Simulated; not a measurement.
# Si (diamond type): how the settings move a single-point run

Aim: see which settings change the result for Si (diamond type), by how much, and at what cost.

Method: reference: DFT, r2SCAN, all-electron LAPW, scalar-relativistic.

## Step 1: Starting point

The structure is cubic, space group Fd-3m (No. 227). The conventional cell has a = 4.172 Å, b = 4.172 Å, c = 4.172 Å, α = 90.00°, β = 90.00°, γ = 90.00°. Si (site symmetry -43m) is surrounded by 4 Si at 1.81 Å.

Structure file:

```cif
data_structure
_symmetry_space_group_name_H-M 'P 1'
_symmetry_Int_Tables_number 1
_cell_length_a 2.9500
_cell_length_b 2.9500
_cell_length_c 2.9500
_cell_angle_alpha 60.000
_cell_angle_beta 60.000
_cell_angle_gamma 60.000
_cell_volume 18.15
loop_
_atom_site_label
_atom_site_type_symbol
_atom_site_fract_x
_atom_site_fract_y
_atom_site_fract_z
_atom_site_occupancy
Si1 Si 0.87500 0.87500 0.87500 1
Si2 Si 0.12500 0.12500 0.12500 1
```

## Step 2: Reference

Contents of input.yaml:

```yaml
crystal:
  lattice:
    - [0.0, 2.0859687493, 2.0859687493]
    - [2.0859687493, 0.0, 2.0859687493]
    - [2.0859687493, 2.0859687493, 0.0]
  atoms:
    - { symbol: Si, position: [-0.125, -0.125, -0.125] }
    - { symbol: Si, position: [0.125, 0.125, 0.125] }
kpoints:
  mp_grid: { grid: [13, 13, 13] }
  band_path:
    path:
      - [0.0, 0.0, 0.0]
      - [0.5, 0.0, 0.5]
      - [0.625, 0.25, 0.625]
      - [0.375, 0.375, 0.75]
      - [0.0, 0.0, 0.0]
      - [0.5, 0.5, 0.5]
      - [0.5, 0.25, 0.75]
      - [0.5, 0.0, 0.5]
    npoints: 8
scf:
  occupations: { method: fermi_dirac, width: 0.08 }
hamiltonian:
  xc: r2scan
  pseudopotentials: { kind: all_electron, lapw: { basis_error: 0.001 } }
output:
  forces: true
  stress: true
  eigenvalues: true
  populations: true
  dos: { projected: true, de: 0.2, e_range: [-14, 8] }
```

Started as:

```sh
$ dft run input.yaml --threads 1 --pin off --max-ram 2048MiB --backend cpu --events-out ev --progress --plain --runs-dir out
```

The main lines of its log:

```text
[...]
Basis set: ecut = 456.21626120082897 eV, 411 PW (Γ), exchange–correlation at level 3
[...]
k-points: 84 of 2197
[...]
SCF iter   1: F=—  HF=-15778.530261 eV  |F-HF|=—  |Δ(HF+E_count)|=         —  Δρ=8.90e-2  dr2=1.26e0  dr2_τ=2.02e0  ethr=5.23e-3  ⟨swp⟩=2.0  Hψ=9040  notcnv=0
preconditioner: auto → none  [metal: Δε(μ)=0.066 eV  Ē_g=14.124 eV  σ=0.080 eV  W_gap=0.20  n_scr=8 (ndim 8)  ℏωp=24.7 eV  f_vac=0.000  D(μ)=0.45/eV (n_scr^D=0)  sad-step TF]
SCF iter   2: F=—  HF=-15778.502646 eV  |F-HF|=—  |Δ(HF+E_count)|=   2.76e-2  Δρ=5.88e-2  dr2=6.02e-1  dr2_τ=2.85e-1  ethr=5.23e-3  ⟨swp⟩=2.0  Hψ=3696  notcnv=0
[...]
SCF iter   6: F=—  HF=-15778.543685 eV  |F-HF|=—  |Δ(HF+E_count)|=   5.93e-6  Δρ=3.64e-5  dr2=2.60e-7  dr2_τ=1.15e-7  ethr=5.57e-9  ⟨swp⟩=3.0  Hψ=3736  notcnv=0
SCF iter   7: F=-15778.543685 eV  HF=-15778.543685 eV  |F-HF|=1.50e-9  |Δ(HF+E_count)|=   2.78e-8  Δρ=2.32e-6  dr2=7.84e-10  dr2_τ=3.75e-9  ethr=1.08e-9  ⟨swp⟩=2.8  Hψ=3503  notcnv=0
[...]
SCF converged after 7 iterations
Free energy (F): -15778.543685 eV
[...]
E sigma→0 (E₀):  -15778.539567 eV
[...]
Fermi energy:    20.015695 eV
[...]
  P = ⅓ Tr σ = 343.4448 GPa (3434.448 kbar)
[...]
```

Run time: 16 s. Hardware: 1 thread of AMD EPYC 7R43 (Zen 3), shared host; peak memory 0.4 GiB.

## Step 3: Variant: accuracy medium, spin_polarized true

Changes to input.yaml since step 2:

```diff
@@ -31,2 +31,4 @@
   populations: true
-  dos: { projected: true, de: 0.2, e_range: [-14, 8] }
+accuracy: medium
+magnetization:
+  spin_polarized: true
```

Started as:

```sh
$ dft run input.yaml --threads 1 --pin off --max-ram 2048MiB --backend cpu --events-out ev --progress --plain --runs-dir out
```

Standard output, shortened:

```text
Si: projections on atomic orbitals take those of the free atom 1s2 2s2 2p6 3s2 3p2, of charge +0.00 (hamiltonian.pseudopotentials.projection_atoms)
LAPW: plane waves up to 10.943 Å⁻¹, error target 1.0e-3 eV per atom; small_component_spin mean_spin; Si in spheres of 0.903 Å, 12 of its electrons in bands, Dirac shells []
[...]
Pseudopotentials: kind: all_electron
Pseudopotential: Si, LAPW, valence charge 12, Koelling and Harmon's equation, gaussian nucleus
Functional definition: r2SCAN
[...]
Crystal: 2 atoms, lattice volume = 18.153 Å³
Basis set: ecut = 456.21626120082897 eV, 411 PW (Γ), exchange–correlation at level 3
Bands: 16, of which v1, the nominal top of the filled ones, is band 12 counted from 1 (11 counted from 0)
Symmetry: 48 space group operations
Space group: Fd-3m (ITA 227), of the structure as read, at distance tolerance 2.6e-5 Å
k-points: 84 of 2197
[...]
SCF iter   1: F=—  HF=-15778.530261 eV  |F-HF|=—  |Δ(HF+E_count)|=         —  Δρ=4.45e-2 (↑4.45e-2 ↓4.45e-2)  dr2=1.26e0  dr2_τ=5.06e-1  dr2_m=0.00e0  M=0.000 μB ∫|m|=0.000 μB  β_m=0.30  ethr=5.23e-3  ⟨swp⟩=2.0  Hψ=9040  notcnv=0
[...]
the basis was enlarged: its passes take 4.7 MiB over the memory plan, 2 of 2 planned eigensolver slots
[...]
SCF iter   9: F=-15778.543685 eV  HF=-15778.543685 eV  |F-HF|=2.63e-8  |Δ(HF+E_count)|=   5.26e-7  Δρ=1.55e-6 (↑1.54e-6 ↓1.55e-6)  dr2=6.99e-10  dr2_τ=1.19e-9  dr2_m=8.63e-14  M=-0.000 μB ∫|m|=0.000 μB  ethr=2.30e-10  ⟨swp⟩=2.9  Hψ=7061  notcnv=0
[...]
NSCF: frozen V_eff on 57 k-points
SCF converged after 9 iterations
Magnetization: -0.0000 μB (12.0000 up, 12.0000 down)
Absolute magnetization: 0.0000 μB (∫|ρ↑−ρ↓|)
Spin contamination: 0.0000 ħ² per cell (⟨S²⟩ above its minimum at these occupations)
Per-site moments (μB) at R_I (Å): [(-8.905976844886254e-8, 0.9032509507376358), (-8.905976844886254e-8, 0.9032509507376358)]
Free energy (F): -15778.543685 eV
[...]
E sigma→0 (E₀):  -15778.539567 eV
Entropy (-TS):   -0.008237 eV (-4.118 meV/atom)
Fermi energy:    20.015714 eV
[...]
--- Forces (eV/Å), atoms counted from 1 ---
  atom   1  Si     0.00000000     0.00000000    -0.00000000
  atom   2  Si     0.00000000     0.00000000    -0.00000000
[...]
--- Stress (GPa, compression-positive) ---
      343.444099      -0.000000       0.000000
       -0.000000     343.444099       0.000000
        0.000000       0.000000     343.444099
  P = ⅓ Tr σ = 343.4441 GPa (3434.441 kbar)
--- Band table (eV; the first three rows and the last of 168) ---
  k-point 0 ↑: bands = ["-117.0924", "-116.8555", "-71.2123", "-71.2123", "-71.2123", "-70.9261", "-70.9261", "-70.9261", "0.4720", "20.8947", "20.8947", "20.8947", "23.4445", "23.4445", "23.4445", "28.6392"]
[...]
--- Löwdin populations: 2 sites ---
  site symbol       q [e]    m [muB]
     0     Si     13.9314    -0.0000
     1     Si     13.9314    -0.0000
  spilling = 0.004900 (of n_electrons = 28.000000)
```

Wall time 31 s (1 thread of AMD EPYC 7R43 (Zen 3), shared host); peak memory 0.5 GiB.

With the changed spin polarisation the energy stays within 0.5 meV/atom: no moment was seeded, so none could form, and both runs end non-magnetic.

## Step 4: Side by side

| run | ending | energy change | pressure (GPa) | gap (eV) | force (eV/Å) | cycles | time |
| --- | --- | --- | --- | --- | --- | --- | --- |
| reference | converged | 0 | 343.4 | 0.00 | 0.00 | 7 | 16 s |
| 1: accuracy medium, spin_polarized true | converged | 0.0 meV/atom | 343.4 | 0.00 | 0.00 | 9 | 31 s |

Times don't compare one to one where runs were asked for different outputs or read a saved state (see the inputs); cycles may leave out searches for a lower state.

Residual by cycle in the longest SCF loop of each run; runs are numbered as in the table. The quantity is the density residual dr2, in eV.

| cycle | reference | run 1 |
| --- | --- | --- |
| 1 | 1.26 | 1.26 |
| 2 | 0.602 | 0.682 |
| 3 | 0.00597 | 0.825 |
| 4 | 3.9e-4 | 0.327 |
| 5 | 1.3e-6 | 0.00201 |
| 6 | 2.6e-7 | 2.1e-4 |
| 7 | 7.8e-10 | 6.6e-7 |
| 8 | - | 5.5e-8 |
| 9 | - | 7.0e-10 |

What this shows: With the changed spin polarisation the energy stays within 0.5 meV/atom: no moment was seeded, so none could form, and both runs end non-magnetic. The structure is not at rest: the sound run finds 343 GPa, so these are no properties of the relaxed crystal. 
